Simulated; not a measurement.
Computed with DFT PBE, scalar-relativistic, plane waves, PAW. Several structures of LaTa3O were relaxed, and the powder pattern of one of them was computed from 10° to 70° in 2θ (λ = 1.5406 Å; lines under 1 % are left out).

Cu Kα1 powder pattern (kinematic, no thermal factors).
```tsv
2θ (°)	relative intensity
17.92	87
26.69	100
36.30	41
38.98	38
39.83	96
44.00	56
54.98	76
55.71	5
56.95	26
59.65	11
64.58	9
67.09	8
```

**Question.** Which structure gives it?
A.

```cif
data_structure
_symmetry_space_group_name_H-M 'Pm-3m'
_symmetry_Int_Tables_number 221
_cell_length_a 4.4871
_cell_length_b 4.4871
_cell_length_c 4.4871
_cell_angle_alpha 90.000
_cell_angle_beta 90.000
_cell_angle_gamma 90.000
_cell_volume 90.34
loop_
_atom_site_label
_atom_site_type_symbol
_atom_site_symmetry_multiplicity
_atom_site_Wyckoff_symbol
_atom_site_fract_x
_atom_site_fract_y
_atom_site_fract_z
_atom_site_occupancy
La1 La 1 b 0.50000 0.50000 0.50000 1
Ta1 Ta 3 d 0.00000 0.00000 0.50000 1
O1 O 1 a 0.00000 0.00000 0.00000 1
```

B.

```cif
data_structure
_symmetry_space_group_name_H-M 'P6/mmm'
_symmetry_Int_Tables_number 191
_cell_length_a 5.2220
_cell_length_b 5.2220
_cell_length_c 4.9456
_cell_angle_alpha 90.000
_cell_angle_beta 90.000
_cell_angle_gamma 120.000
_cell_volume 116.79
loop_
_atom_site_label
_atom_site_type_symbol
_atom_site_symmetry_multiplicity
_atom_site_Wyckoff_symbol
_atom_site_fract_x
_atom_site_fract_y
_atom_site_fract_z
_atom_site_occupancy
La1 La 1 b 0.00000 0.00000 0.50000 1
Ta1 Ta 3 f 0.50000 0.00000 0.00000 1
O1 O 1 a 0.00000 0.00000 0.00000 1
```

C.

```cif
data_structure
_symmetry_space_group_name_H-M 'P6_3/mmc'
_symmetry_Int_Tables_number 194
_cell_length_a 6.6662
_cell_length_b 6.6662
_cell_length_c 4.9822
_cell_angle_alpha 90.000
_cell_angle_beta 90.000
_cell_angle_gamma 120.000
_cell_volume 191.74
loop_
_atom_site_label
_atom_site_type_symbol
_atom_site_symmetry_multiplicity
_atom_site_Wyckoff_symbol
_atom_site_fract_x
_atom_site_fract_y
_atom_site_fract_z
_atom_site_occupancy
La1 La 2 d 0.33333 0.66667 0.75000 1
Ta1 Ta 6 h 0.15569 0.31138 0.25000 1
O1 O 2 a 0.00000 0.00000 0.00000 1
```

**Answer.** B. Its strongest line, at 2θ = 26.69°, has d = λ/(2 sin θ) = 3.337 Å and is the (1 0 1) reflection of the conventional P6/mmm cell with a = 5.222 Å, c = 4.946 Å. The others have their strongest lines at 34.6° (A); 35.9° (C).

The cells needn't be stable.
